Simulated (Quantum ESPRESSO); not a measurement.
A run of Quantum ESPRESSO 7.5 is set up as follows.

File pw.in:

```
&CONTROL
  calculation = 'scf'
  prefix = 'pwscf'
  outdir = './tmp'
  pseudo_dir = './pseudo'
  tprnfor = .true.
  tstress = .true.
  disk_io = 'nowf'
/
&SYSTEM
  ibrav = 0
  nat = 8
  ntyp = 6
  ecutwfc = 84
  nbnd = 40
  input_dft = 'rpbe'
  occupations = 'smearing'
  smearing = 'gaussian'
  degauss = 0.00367493
  nspin = 2
  starting_magnetization(1) = 0
  starting_magnetization(2) = 0.0833
  starting_magnetization(3) = 0
  starting_magnetization(4) = -0
  starting_magnetization(5) = -0.0833
  starting_magnetization(6) = -0
/
&ELECTRONS
  conv_thr = 3.2d-07
  electron_maxstep = 100
  mixing_beta = 0.7
  mixing_ndim = 20
/
ATOMIC_SPECIES
Li1    6.9400 Li.upf
Ti1   47.8670 Ti.upf
O1    15.9990 O.upf
Li2    6.9400 Li.upf
Ti2   47.8670 Ti.upf
O2    15.9990 O.upf
CELL_PARAMETERS angstrom
   2.9765803000    1.7185294400   10.8061223600
  -1.4882901500    0.8592647200    5.4030611800
   0.0000000000   -1.7185294400    5.4030611800
ATOMIC_POSITIONS crystal
Li1    0.2500000000    0.5000000000    0.5000000000
Ti1    0.0000000000    0.0000000000    0.0000000000
O1     0.1333500000    0.2667000000    0.2667000000
O1     0.3666500000    0.7333000000    0.7333000000
Li2    0.7500000000    0.5000000000    0.5000000000
Ti2    0.5000000000    0.0000000000    0.0000000000
O2     0.6333500000    0.2667000000    0.2667000000
O2     0.8666500000    0.7333000000    0.7333000000
K_POINTS automatic
2 4 4 0 0 0
HUBBARD {ortho-atomic}
U Ti1-3d 3.0
U Ti2-3d 3.0
```

Potentials or basis: PseudoDojo 0.5 SR PBE standard.

The run is started by

```console
$ OMP_NUM_THREADS=1 mpirun -n 2 pw.x -nk 2 -in pw.in > pw.out
```

Task: Estimate the site moments.

Result: Li +0.00; Ti +0.67, -0.67; O -0.01, +0.01 μB.

Task: What does it give for the absolute moment?

Result: 1.99 μB per cell.

Forces on the atoms (eV/Å):
```
Li   0.000  0.000  0.000
Ti   0.000  0.000  0.000
O   -0.279 -0.161 -2.137
O    0.276  0.160  2.140
Li   0.000  0.000  0.000
Ti   0.000  0.000  0.000
O   -0.276 -0.160 -2.140
O    0.279  0.161  2.137
```

Caveat: the k mesh is coarse (spacing up to 0.62 Å⁻¹), so the values aren't converged; the potentials were made for another functional, which shifts forces and pressure. The state reached can hang on the start; a lower one may exist.

Run time: the RPBE+U single point behind this (8 atoms in its input) took 6.3 min (wall time) on 2 MPI ranks of Arm Neoverse V1. The host was shared with other jobs, which can slow a run.
